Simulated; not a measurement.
An input:

```yaml
crystal:
  lattice:
    - [2.4340644769, 0.0, 0.0]
    - [0.0, 2.4340644769, 0.0]
    - [0.0, 0.0, 3.746897334]
  atoms:
    - { symbol: Fe, position: [1.0, 1.0, 0.0], spin: 1.71 }
    - { symbol: Fe, position: [0.5, 0.5, 0.5], spin: -1.71 }
hamiltonian:
  xc: revpbe
  pseudopotentials:
    kind: paw
    paw:
      Fe: "pseudopotentials/Fe.paw"
basis:
  ecutwfc: 420
  fft_grid_basis: typed
kpoints:
  mp_grid: { grid: [21, 21, 14], shift: [0, 0, 0] }
magnetization:
  spin_polarized: true
scf:
  occupations: { method: fermi_dirac, width: 0.05 }
output:
  write_density: true
  write_potential: true
  elf: true
  volumetric_format: npy
```

Output

```
Engine: dft, x86_64-unknown-linux-gnu
Pseudopotentials: kind: paw
Pseudopotential: Fe, paw, valence charge 16, recommended cutoff 420 eV (normal) 
Functional definition: revPBE
  parameter kappa = 1.245
  parameter beta = 0.06672455060314922
  exchange = pbe_x(kappa = kappa, mu = beta*pi^2/3)
  correlation = pbe_c(beta = beta)
Crystal: 2 atoms, lattice volume = 22.199 Å³
Basis set: ecut = 420 eV, 421 PW (Γ)
Bands: 22, of which v1, the nominal top of the filled ones, is band 16 counted from 1 (15 counted from 0)
Symmetry: 16 space group operations
Space group: P4/mmm (ITA 123), of the structure as read, at distance tolerance 2.8e-5 Å
Magnetic group: BNS 123.350 (UNI 1010), of the structure as read, at distance tolerance 2.8e-5 Å
k-points: 528 of 6174
Non-local potential: Fe, projectors of the file, l = 0: 3, l = 1: 2, l = 2: 3, l = 3: 1
PAW form: soft (Blöchl's): semilocal exchange-correlation on the pseudo side does not see the compensation charge
PAW frozen core: Fe, regenerated for the run's functional, and the local potential with it (the file was generated under x = pbe(κ = 0.804, μ = 0.2195149727645171), c = pbe(β = 0.06672455060314922))
PAW one-centre angular grid: Fe, 590 points (default); XC on 64 Gauss nodes
Initial density: superposition of atomic densities (chi_scale 0.1, normalization cell)
Starting moments: Σ|m| = 3.42 μB on 2 of 2 sites
Starting magnetic order: antiferromagnet; a translation exchanges its spin sublattices: spin-degenerate at every k-point
Initial wavefunctions: pseudopotential atomic-orbital guess
Functional: x = revpbe(κ = 1.245, μ = 0.2195149727645171), c = pbe(β = 0.06672455060314922)
the translation (0.5, 0.5, 0.5) carries every atom to within crystal.symmetry.tolerance of an atom of its element with the starting moment reversed, but both spin channels are solved: the dense FFT box has an odd point count along it
SCF iter   1: F=—  HF=-8967.966542 eV  |F-HF|=—  |Δ(HF+E_count)|=         —  Δρ=8.00e-2 (↑8.00e-2 ↓8.00e-2)  dr2=3.42e0  dr2_m=1.11e-1  M=-0.000 μB ∫|m|=3.035 μB  β_m=0.30  ethr=3.10e-3  ⟨swp⟩=4.7  Hψ=87227  notcnv=0
Mixer restart at iter 1: flushing history
SCF iter   2: F=—  HF=-8966.704249 eV  |F-HF|=—  |Δ(HF+E_count)|=    1.26e0  Δρ=3.51e-2 (↑3.51e-2 ↓3.51e-2)  dr2=4.23e-1  dr2_m=1.20e-1  M=-0.000 μB ∫|m|=3.403 μB  β_m=0.37  ethr=3.10e-3  ⟨swp⟩=2.7  Hψ=46470  notcnv=0  defer=72
SCF iter   3: F=—  HF=-8967.012894 eV  |F-HF|=—  |Δ(HF+E_count)|=   3.09e-1  Δρ=2.43e-2 (↑2.43e-2 ↓2.42e-2)  dr2=1.33e-2  dr2_m=1.09e-1  M=-0.000 μB ∫|m|=3.575 μB  β_m=0.66  ethr=1.32e-3  ⟨swp⟩=2.4  Hψ=35814  notcnv=0  defer=72
SCF iter   4: F=—  HF=-8967.492278 eV  |F-HF|=—  |Δ(HF+E_count)|=   4.79e-1  Δρ=1.34e-2 (↑1.32e-2 ↓1.34e-2)  dr2=3.81e-2  dr2_m=2.15e-2  M=0.000 μB ∫|m|=3.582 μB  β_m=0.83  ethr=4.15e-5  ⟨swp⟩=2.9  Hψ=51777  notcnv=0  defer=72
SCF iter   5: F=—  HF=-8967.576199 eV  |F-HF|=—  |Δ(HF+E_count)|=   8.39e-2  Δρ=1.95e-3 (↑1.95e-3 ↓9.89e-4)  dr2=1.01e-3  dr2_m=1.92e-4  M=-0.002 μB ∫|m|=3.527 μB  β_m=0.83  ethr=4.15e-5  ⟨swp⟩=2.7  Hψ=49935  notcnv=0  defer=46
SCF iter   6: F=—  HF=-8967.578400 eV  |F-HF|=—  |Δ(HF+E_count)|=   2.20e-3  Δρ=3.37e-3 (↑3.37e-3 ↓3.12e-3)  dr2=9.06e-3  dr2_m=1.87e-5  M=0.006 μB ∫|m|=3.526 μB  β_m=0.83  ethr=3.17e-6  ⟨swp⟩=2.0  Hψ=49240  notcnv=0  defer=40
SCF iter   7: F=—  HF=-8967.577691 eV  |F-HF|=—  |Δ(HF+E_count)|=   7.09e-4  Δρ=5.09e-4 (↑5.09e-4 ↓3.39e-4)  dr2=1.49e-4  dr2_m=1.95e-6  M=0.000 μB ∫|m|=3.529 μB  β_m=0.90  ethr=3.17e-6  ⟨swp⟩=2.5  Hψ=43528  notcnv=0  defer=39
SCF iter   8: F=—  HF=-8967.577683 eV  |F-HF|=—  |Δ(HF+E_count)|=   7.52e-6  Δρ=1.11e-4 (↑1.11e-4 ↓7.91e-5)  dr2=3.59e-7  dr2_m=1.78e-6  M=-0.000 μB ∫|m|=3.529 μB  β_m=0.95  ethr=4.67e-7  ⟨swp⟩=1.8  Hψ=27027  notcnv=0  defer=39
SCF iter   9: F=—  HF=-8967.577683 eV  |F-HF|=—  |Δ(HF+E_count)|=   1.73e-7  Δρ=3.02e-5 (↑2.55e-5 ↓3.02e-5)  dr2=4.03e-7  dr2_m=2.71e-8  M=-0.000 μB ∫|m|=3.529 μB  β_m=0.97  ethr=1.12e-9  ⟨swp⟩=2.0  Hψ=40069  notcnv=0  defer=39
SCF iter  10: F=—  HF=-8967.577683 eV  |F-HF|=—  |Δ(HF+E_count)|=   4.29e-8  Δρ=1.77e-5 (↑1.77e-5 ↓1.73e-5)  dr2=1.11e-7  dr2_m=2.34e-8  M=-0.000 μB ∫|m|=3.529 μB  β_m=0.92  ethr=1.12e-9  ⟨swp⟩=1.1  Hψ=23315  notcnv=0  defer=39
SCF iter  11: F=—  HF=-8967.577683 eV  |F-HF|=—  |Δ(HF+E_count)|=   1.15e-8  Δρ=6.40e-6 (↑6.40e-6 ↓1.56e-6)  dr2=8.39e-9  dr2_m=1.66e-9  M=-0.000 μB ∫|m|=3.528 μB  β_m=0.77  ethr=3.47e-10  ⟨swp⟩=2.1  Hψ=31030  notcnv=0  defer=39
SCF iter  12: F=-8967.577683 eV  HF=-8967.577683 eV  |F-HF|=3.00e-8  |Δ(HF+E_count)|=   1.43e-9  Δρ=6.32e-6 (↑6.32e-6 ↓5.44e-6)  dr2=3.14e-8  dr2_m=7.88e-10  M=0.000 μB ∫|m|=3.528 μB  ethr=2.62e-11  ⟨swp⟩=1.2  Hψ=55501  notcnv=0
SCF 1 converged in 12 iterations: F = -8967.577683 eV  dr2 = 3.14e-8
SCF converged after 12 iterations
Magnetization: 0.0000 μB (16.0000 up, 16.0000 down)
Absolute magnetization: 3.5283 μB (∫|ρ↑−ρ↓|, with the PAW one-centre terms)
Spin contamination: 1.3413 ħ² per cell (⟨S²⟩ above its minimum at these occupations)
Per-site moments (μB) at R_I (Å): [(1.6975451882240487, 1.0040515967212502), (-1.6975357164804312, 1.0040515967212502)]
Free energy (F): -8967.577683 eV
Harris-Foulkes:  -8967.577683 eV  (|F-HF|=3.00e-8)
Internal energy: -8967.557941 eV  (E = F + TS)
E sigma→0 (E₀):  -8967.567812 eV
Entropy (-TS):   -0.019742 eV (-9.871 meV/atom)
Fermi energy:    19.409472 eV
--- Per-component energies (eV) ---
  E_band       = -410.176913
  E_kinetic    = 702.614897
  E_local      = -4065.006627  (includes V_loc(G=0)·N_el)
  E_nonlocal   = 431.279769
  E_hartree    = 1709.367953
  E_xc         = -236.915897
  E_vxc        = -304.861811  (∫ρ·V_xc dr)
  E_paw        = -2736.609880  (= ΣΔE_a)
  E_vpaw       = -592.940428  (= ΣTr[D̂ρ^β])
  E_aug_tail   = 0.001444  (compensation charges beyond the density's cutoff)
  E_ewald      = -4772.220967
  E_core_change = -0.068632  (= ΣΔE_core)
  E_smearing   = -0.019742  (= −TS)
  E_closure    = 0.000000  (closes the sum)
  Σ components = -8967.577683   (vs F -8967.577683, Δ=0.00e0)
--- Band table (eV; the first three rows and the last of 1056) ---
  k-point 0 ↑: bands = ["-68.9021", "-66.9624", "-34.9180", "-34.7148", "-34.7148", "-32.9547", "-32.8056", "-32.8056", "10.5572", "14.5113", "15.3013", "17.3622", "17.6237", "17.6237", "18.5227", "18.7720", "20.6110", "20.6110", "20.7311", "21.0653", "28.6087", "35.6416"]
  k-point 1 ↑: bands = ["-68.9020", "-66.9625", "-34.9172", "-34.7147", "-34.7147", "-32.9560", "-32.8057", "-32.8057", "10.6183", "14.5150", "15.3193", "17.3387", "17.6403", "17.6403", "18.5244", "18.7295", "20.5096", "20.5789", "20.5789", "21.0630", "28.9398", "35.7399"]
  k-point 2 ↑: bands = ["-68.9019", "-66.9626", "-34.9148", "-34.7144", "-34.7144", "-32.9595", "-32.8060", "-32.8060", "10.8001", "14.5176", "15.3719", "17.2707", "17.6884", "17.6884", "18.5294", "18.5921", "19.9696", "20.4876", "20.4876", "21.0564", "29.8258", "36.0302"]
  k-point 527 ↓: bands = ["-68.8260", "-66.8840", "-34.9845", "-34.9842", "-34.8355", "-33.0999", "-33.0999", "-32.9094", "14.7559", "16.1286", "16.1507", "16.3364", "17.5043", "17.5474", "18.1222", "19.7191", "19.9409", "21.1077", "27.6484", "27.6835", "28.0059", "28.1029"]
```

The run behind this (2 atoms in its input) needed 32 s of wall time on 2 threads of Intel Xeon Platinum 8259CL (Skylake/Cascade Lake). The host was shared, so the time is rough. The program was a development build.
